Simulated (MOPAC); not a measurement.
# How the settings of MOPAC move a run on KCl

Simulated with MOPAC 23.2.5. This is a test of settings. The cell was built from a prototype and was relaxed with r2SCAN in plane waves (unnamed code). Not every such cell is a known phase. All runs are without spin polarisation.

The symmetry is P6_3/mmc (No. 194, hexagonal); conventional cell a = 5.344 Å, c = 6.239 Å, 38.57 Å³ an atom. Around K lie 5 Cl at 3.09–3.12 Å; around Cl lie 5 K at 3.09–3.12 Å.

The base run uses PM7 on a cluster of 32 atoms.

```
PM7 1SCF GRADIENTS AUX(PRECISION=6) THREADS=1
crystal as a cluster of 2x2x2 conventional cells

K 0.000000 1 3.085246 1 12.088386 1
K 2.671902 1 1.542623 1 2.729636 1
Cl 0.000000 1 3.085246 1 2.729636 1
Cl 2.671902 1 1.542623 1 5.849219 1
K 0.000000 1 3.085246 1 5.849219 1
K 2.671902 1 1.542623 1 8.968803 1
Cl 0.000000 1 3.085246 1 8.968803 1
Cl 2.671902 1 1.542623 1 12.088386 1
K -2.671902 1 7.713116 1 12.088386 1
K -0.000000 1 6.170493 1 2.729636 1
Cl -2.671902 1 7.713116 1 2.729636 1
Cl -0.000000 1 6.170493 1 5.849219 1
K -2.671902 1 7.713116 1 5.849219 1
K -0.000000 1 6.170493 1 8.968803 1
Cl -2.671902 1 7.713116 1 8.968803 1
Cl -0.000000 1 6.170493 1 12.088386 1
K 5.343803 1 3.085246 1 12.088386 1
K 8.015705 1 1.542623 1 2.729636 1
Cl 5.343803 1 3.085246 1 2.729636 1
Cl 8.015705 1 1.542623 1 5.849219 1
K 5.343803 1 3.085246 1 5.849219 1
K 8.015705 1 1.542623 1 8.968803 1
Cl 5.343803 1 3.085246 1 8.968803 1
Cl 8.015705 1 1.542623 1 12.088386 1
K 2.671902 1 7.713116 1 12.088386 1
K 5.343803 1 6.170493 1 2.729636 1
Cl 2.671902 1 7.713116 1 2.729636 1
Cl 5.343803 1 6.170493 1 5.849219 1
K 2.671902 1 7.713116 1 5.849219 1
K 5.343803 1 6.170493 1 8.968803 1
Cl 2.671902 1 7.713116 1 8.968803 1
Cl 5.343803 1 6.170493 1 12.088386 1
Tv 10.687607 1 0.000000 1 0.000000 1
Tv -5.343803 1 9.255739 1 0.000000 1
Tv 0.000000 1 0.000000 1 12.478334 1
```

Command: `mopac run.mop`. It took 1.5 s on 1 thread of Arm Neoverse V1 (shared host), peak memory 0.019 GiB.

It converged with a gap of 12.93 eV. MOPAC's gap is a Hartree-Fock orbital gap, usually far wider than a measured one, and its energy is the heat of formation.

Each further run moved one setting: method (Hamiltonian); CUTOFP (reach of the lattice sums in Å); cluster (size of the cluster in conventional cells). Changes are from the base run, which isn't itself converged in every setting; energies of another Hamiltonian, functional, basis or charge aren't compared.

| setting | how it ended | gap change (eV) | energy change (meV/atom) | time (s) |
| --- | --- | --- | --- | --- |
| method = MNDO | converged | -4.33 | – | 0.6 |
| CUTOFP = 40 | converged | 0.05 | -9.3 | 2 |
| method = PM6-ORG | converged | -2.53 | – | 1.5 |
| method = MNDOD | refused | – | – | 0.04 |
| method = PM8 (poor on purpose) | refused | – | – | 0.04 |
| cluster = 1x1x1 (poor on purpose) | refused | – | – | 0.04 |
| cluster = 3x3x3 | converged | -0.01 | -6.2 | 7.7 |

With method = MNDOD nothing was computed: the Hamiltonian has no parameters for an element here. With method = PM8 nothing was computed: the Hamiltonian has no parameters for an element here. With cluster = 1x1x1 nothing was computed: the program refuses so small a cluster.

The end of the log, shortened, for method = MNDOD:

```
    NO.       ATOM           X           Y           Z
 Cl: (MNDO/d): W.THIEL AND A.A.VOITYUK, J. PHYS. CHEM., 100, 616 (1996)
 DATA ARE NOT AVAILABLE FOR ELEMENT NO. 19
          SOME ELEMENTS HAVE BEEN SPECIFIED FOR WHICH
          NO PARAMETERS ARE AVAILABLE.  CALCULATION STOPPED.
          Parameters for some elements are missing
           Empirical Formula: K16 Cl16  =    32 atoms
 *     Error and normal termination messages reported in this calculation     *
 * Parameters for some elements are missing                                   *
 * JOB ENDED NORMALLY                                                         *
 TOTAL JOB TIME:             0.00 SECONDS
 == MOPAC DONE ==
```
